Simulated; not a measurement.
Method: DFT PBE, scalar-relativistic, plane waves, PAW. All cells share a 420 eV cutoff and Γ-centred k meshes spaced about 0.3 Å⁻¹ or finer (0.25 for metals, 2π included). These runs have no spin polarisation.

Temperature and zero-point effects are left out.

Two relaxed structures of Rb2BrF3:

1.

Space group R-3m:H (No. 166). a = 7.172 Å, b = 7.172 Å, c = 14.180 Å, α = 90.00°, β = 90.00°, γ = 120.00°
```tsv
atom	site	symmetry	x	y	z
Rb	6c	3m	0.3333	0.6667	0.9909
Br	3a	-3m	0.0000	0.0000	0.0000
F	6c	3m	0.3333	0.6667	0.8054
F	3b	-3m	0.3333	0.6667	0.1667
```

2.

Space group I-4m2 (No. 119). a = 5.658 Å, b = 5.658 Å, c = 17.285 Å, α = 90.00°, β = 90.00°, γ = 90.00°
```json
{"atom": "Rb", "site": "4f", "symmetry": "2mm.", "x": "0.0000", "y": "0.5000", "z": "0.4170"}
{"atom": "Br", "site": "2b", "symmetry": "-4m2", "x": "0.5000", "y": "0.5000", "z": "0.0000"}
{"atom": "F", "site": "4e", "symmetry": "2mm.", "x": "0.5000", "y": "0.5000", "z": "0.1148"}
{"atom": "F", "site": "2a", "symmetry": "-4m2", "x": "0.0000", "y": "0.0000", "z": "0.0000"}
```

Problem. Which form is favoured at zero pressure, and by what margin per atom?

Solution. Cell 2 is lower, by 12 meV/atom. Cell 1 has space group R-3m (No. 166), 35.1 Å³/atom and a gap of 3.57 eV on its mesh; cell 2 has space group I-4m2 (No. 119), 46.1 Å³/atom and a gap of 2.28 eV. Counting Br or F atoms around Rb (for each partner element, those within 1.25 times its shortest distance or 1.15 times the sum of covalent radii, where it is the nearest in units of that sum or under 1.3; a plus sign parts groups by distance over the sum of covalent radii), cell 1 has Rb 2+4 and cell 2 has Rb 6. In cell 1, Rb has 2 F at 2.49–2.63 Å, 3 Br at 4.14 Å, 3 Rb at 4.15 Å, 3 F at 4.53 Å and 1 Br at 4.60 Å; Br is surrounded by 2 F at 1.97 Å; F on a site of symmetry 3m has 1 Br at 1.97 Å and 1 Rb at 2.63 Å; 1 more site not described. In cell 2, Rb is surrounded by 2 F at 2.88 Å, 2 Br at 3.17 Å and 2 F at 3.17 Å; Br has 2 F at 1.98 Å and 4 Rb at 3.17 Å; F on a site of symmetry 2mm has 1 Br at 1.98 Å and 2 Rb at 2.88 Å; 1 more site not described. Both come from trial cells of a structure search.

No dispersion correction is applied, so the spacing and binding between layers, chains or molecules are poorly described (I-4m2), and this can change margins and order among such cells. Kohn–Sham gaps at this level usually fall short of measured ones. Cells relaxed within their symmetry can be saddle points.

Run times: of two of the runs behind this (PBE cell relaxation; inputs of 6 atoms), the shorter took 26 s of wall time and the longer 93 s, on one thread of Arm Neoverse V1. Launch command: `dft run input.yaml --threads 1 --pin off --max-ram 2560MiB --backend cpu --events-out ev --progress --plain --runs-dir out`. The hosts were shared with other jobs. The program was a development build.
